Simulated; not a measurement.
**ZnBr₂ (P2_1) at 2 levels of theory**

One geometry, relaxed with PBE; plane waves with PAW potentials, scalar-relativistic. No spin polarisation. Gaps are the least over mesh and band path; pressure is positive in compression.

```cif
data_structure
_symmetry_space_group_name_H-M 'P2_1'
_symmetry_Int_Tables_number 4
_cell_length_a 7.8177
_cell_length_b 6.6182
_cell_length_c 7.8572
_cell_angle_alpha 90.000
_cell_angle_beta 98.969
_cell_angle_gamma 90.000
_cell_volume 401.55
loop_
_atom_site_label
_atom_site_type_symbol
_atom_site_symmetry_multiplicity
_atom_site_Wyckoff_symbol
_atom_site_fract_x
_atom_site_fract_y
_atom_site_fract_z
_atom_site_occupancy
Zn1 Zn 2 a 0.35916 0.27229 0.05473 1
Zn2 Zn 2 a 0.04341 0.97410 0.34832 1
Br1 Br 2 a 0.60217 0.50838 0.15023 1
Br2 Br 2 a 0.32905 0.12199 0.33536 1
Br3 Br 2 a 0.11771 0.49622 0.94463 1
Br4 Br 2 a 0.88257 0.12712 0.55696 1
```

```tsv
level	cutoff (eV)	k mesh	gap (eV)	pressure (GPa)
PBE	420	4×4×4	3.09	0.0
```

**Question.** What comes out on the same cell with r2SCAN?

**Answer.**
```
 level  cutoff (eV)  k mesh  gap (eV)  pressure (GPa)
r2SCAN          500   4×4×4      3.68            -1.3
```

It was reached by relaxing an invented guess, and it needn't be the stable form of this composition.

Wall time of the runs with 12 atoms in the input, where recorded: PBE cell relaxation, 5 min; PBE single point, 10 min; r2SCAN single point, 17 min. They ran on one thread of Arm Neoverse V2. The times give a sense of scale, and aren't a controlled comparison. The hosts were shared with other jobs. The program was a development build.
